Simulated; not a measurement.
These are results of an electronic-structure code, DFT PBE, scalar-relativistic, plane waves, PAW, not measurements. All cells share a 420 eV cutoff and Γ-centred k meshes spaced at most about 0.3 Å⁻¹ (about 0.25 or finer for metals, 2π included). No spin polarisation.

These are static total energies at zero pressure.

Two forms of Si₂Sn₃ were relaxed alike.

A.

Space group R-3m:H (No. 166). a = 4.066 Å, b = 4.066 Å, c = 25.450 Å, α = 90.00°, β = 90.00°, γ = 120.00°
| atom | site | symmetry | x | y | z |
| --- | --- | --- | --- | --- | --- |
| Si | 6c | 3m | 0.3333 | 0.6667 | 0.0662 |
| Sn | 6c | 3m | 0.6667 | 0.3333 | 0.1215 |
| Sn | 3a | -3m | 0.0000 | 0.0000 | 0.0000 |

B.

Space group R-3m:H (No. 166). a = 3.781 Å, b = 3.781 Å, c = 29.203 Å, α = 90.00°, β = 90.00°, γ = 120.00°
| atom | site | symmetry | x | y | z |
| --- | --- | --- | --- | --- | --- |
| Si | 6c | 3m | 0.3333 | 0.6667 | 0.8510 |
| Sn | 6c | 3m | 0.6667 | 0.3333 | 0.7476 |
| Sn | 3a | -3m | 0.0000 | 0.0000 | 0.0000 |

Question: Which placement of the atoms is lower in energy, and by how much?

Answer: B is lower, by 65 meV/atom. The two share one framework of sites and differ in which element sits where. A has the tetradymite type, space group R-3m (No. 166), 24.3 Å³/atom and no gap on its mesh; B has space group R-3m (No. 166), 24.1 Å³/atom and no gap. Counting Si atoms around Sn (those within 1.25 times the shortest such distance or 1.15 times the sum of covalent radii, 1.27 where that leaves under three; the shortest distance is added where it exceeds 1.18 times the sum of covalent radii; a slash parts the counts of unlike sites), A has Sn 3/6 and B has Sn 3 from 3.0 Å/6+2 from 4.9 Å. Even the lower one lies +0.19 eV/atom against the reference forms of the elements (uncorrected), so neither is stable at this level. Both come from invented guesses. The lowest form computed isn't among them: it has Si and Sn ordered on diamond sites, space group R-3m (No. 166), 29.6 Å³/atom and lies 37 meV/atom below the best shown.

Cells relaxed within their symmetry can be saddle points.
